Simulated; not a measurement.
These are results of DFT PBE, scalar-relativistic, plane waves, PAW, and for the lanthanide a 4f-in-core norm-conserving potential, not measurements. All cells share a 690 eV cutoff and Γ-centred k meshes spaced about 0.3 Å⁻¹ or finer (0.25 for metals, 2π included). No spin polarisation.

All energies are static (0 K, no zero-point motion).

Two relaxed structures of Ho3Ge2F:

1.

```yaml
crystal:
  lattice:
    - [2.15638, 1.24499, 10.29951]
    - [-2.15638, 1.24499, 10.29951]
    - [0.00000, -2.48998, 10.29951]
  atoms:
    - { symbol: Ho, position: [0.50000, 0.50000, 0.50000] }
    - { symbol: Ho, position: [0.06989, 0.06989, 0.06989] }
    - { symbol: Ho, position: [0.93011, 0.93011, 0.93011] }
    - { symbol: Ge, position: [0.22131, 0.22131, 0.22131] }
    - { symbol: Ge, position: [0.77870, 0.77870, 0.77870] }
    - { symbol: F, position: [0.00000, 0.00000, 0.00000] }
```

2.

```yaml
crystal:
  lattice:
    - [4.16933, 0.00000, 0.00000]
    - [-2.08467, 3.61075, 0.00000]
    - [0.00000, 0.00000, 8.90882]
  atoms:
    - { symbol: Ho, position: [0.66667, 0.33333, 0.15085] }
    - { symbol: Ho, position: [0.33333, 0.66667, 0.84915] }
    - { symbol: Ho, position: [0.00000, 0.00000, 0.50000] }
    - { symbol: Ge, position: [0.66667, 0.33333, 0.68932] }
    - { symbol: Ge, position: [0.33333, 0.66667, 0.31068] }
    - { symbol: F, position: [0.00000, 0.00000, 0.00000] }
```

Question: Which would you expect to be lower, and how large is the difference?

Answer: Cell 1 is lower, by 103 meV/atom. Cell 1 has space group R-3m (No. 166), 27.7 Å³/atom and a gap of 0.17 eV on its mesh; cell 2 has space group P-3m1 (No. 164), 22.4 Å³/atom and no gap. Counting Ge or Ho atoms around F (for each partner element, those within 1.25 times its shortest distance or 1.15 times the sum of covalent radii, where it is the nearest in units of that sum or under 1.3), cell 1 has F 2 and cell 2 has F 6. The lower one is the more open, so pressure narrows the difference. Both come from trial cells of a structure search.

Kohn–Sham gaps at this level usually fall short of measured ones. Small gaps are read on the mesh alone, and bands can cross between its points. Cells relaxed within their symmetry can be saddle points.

The lanthanide is trivalent by construction, without f bands, f moments or other valences.

Timing: of two of the runs behind this (PBE cell relaxation; inputs of 6 atoms), the shorter took 6.1 min of wall time and the longer 17 min, on one thread of Arm Neoverse V2. Launch command: `dft run input.yaml --threads 1 --pin off --max-ram 2816MiB --backend cpu --events-out ev --progress --plain --runs-dir out`. The hosts were shared, so the times are rough. The program was a development build.
